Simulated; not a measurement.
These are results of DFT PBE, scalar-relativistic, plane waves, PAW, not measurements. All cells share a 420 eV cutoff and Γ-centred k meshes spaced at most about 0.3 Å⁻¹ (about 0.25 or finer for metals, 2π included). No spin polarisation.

Each guess is relaxed in cell and atoms at zero pressure, on a coarse mesh first where it starts far from rest and then on a converged one. The steps can't lower the symmetry of the start, but it can rise. Energies are static (0 K, no zero-point motion).

Two unrelaxed guesses for ZnSn2N3:

A.

Space group P-4m2 (No. 115). a = 3.807 Å, b = 3.807 Å, c = 7.831 Å, α = 90.00°, β = 90.00°, γ = 90.00°
```tsv
atom	site	symmetry	x	y	z
Zn	1b	-4m2	0.5000	0.5000	0.0000
Sn	2f	2mm.	0.5000	0.5000	0.2676
N	1a	-4m2	0.0000	0.0000	0.0000
N	2g	2mm.	0.0000	0.5000	0.3561
```

B.

Space group P6/mmm (No. 191). a = 3.995 Å, b = 3.995 Å, c = 7.137 Å, α = 90.00°, β = 90.00°, γ = 120.00°
```json
{"atom": "Zn", "site": "1a", "symmetry": "6/mmm", "x": "0.0000", "y": "0.0000", "z": "0.0000"}
{"atom": "Sn", "site": "2e", "symmetry": "6mm", "x": "0.0000", "y": "0.0000", "z": "0.6442"}
{"atom": "N", "site": "3f", "symmetry": "mmm", "x": "0.5000", "y": "0.0000", "z": "0.0000"}
```

Question: Do they relax into the same structure? If not, which is lower?

Answer: No. A ends lower, by 0.72 eV/atom. A: P-4m2 at 18.9 Å³/atom → P-4m2 at 17.8 Å³/atom; B: P6/mmm at 16.4 Å³/atom → P6/mmm at 20.8 Å³/atom. Counting N atoms around Sn and Zn (those within 1.25 times the shortest such distance or 1.15 times the sum of covalent radii; the shortest distance is added where it is long for a bond), the end of A has Zn 4 from 2.3 Å, Sn 2 and the end of B has Zn 6, Sn 6 from 3.6 Å. End of A. Conventional cell: a = 3.265 Å, c = 10.000 Å. Zn has 4 N at 2.31 Å and 2 Sn at 2.75 Å; Sn has 2 N at 1.98 Å and 1 Zn at 2.75 Å; N on a site of symmetry -4m2 is surrounded by 4 Zn at 2.31 Å; 1 more site not described. End of B. Conventional cell: a = 4.042 Å, c = 8.835 Å. Around Zn lie 6 N at 2.02 Å and 2 Sn at 2.95 Å; Sn is surrounded by 1 Sn at 2.93 Å and 1 Zn at 2.95 Å; N is surrounded by 2 Zn at 2.02 Å and 4 N at 2.02 Å.

Ends held by symmetry can be saddle points. Neither end is the lowest form computed: that has Zn and Sn ordered on zinc blende sites, space group Imm2 (No. 44) and lies 1.09 eV/atom below the better end. Even the lowest of the cells shown lies +1.33 eV/atom against the elements. No dispersion correction is applied, so the spacing and binding between layers, chains or molecules are poorly described (P-4m2), and this can change margins and order among such cells. In P6/mmm, P-4m2 an odd number of electrons in the primitive cell allows no gap without spin; a larger cell or a magnetic state could open one. Some structure types and database cells were kept out of the candidates from the start, so a known form may be missing.
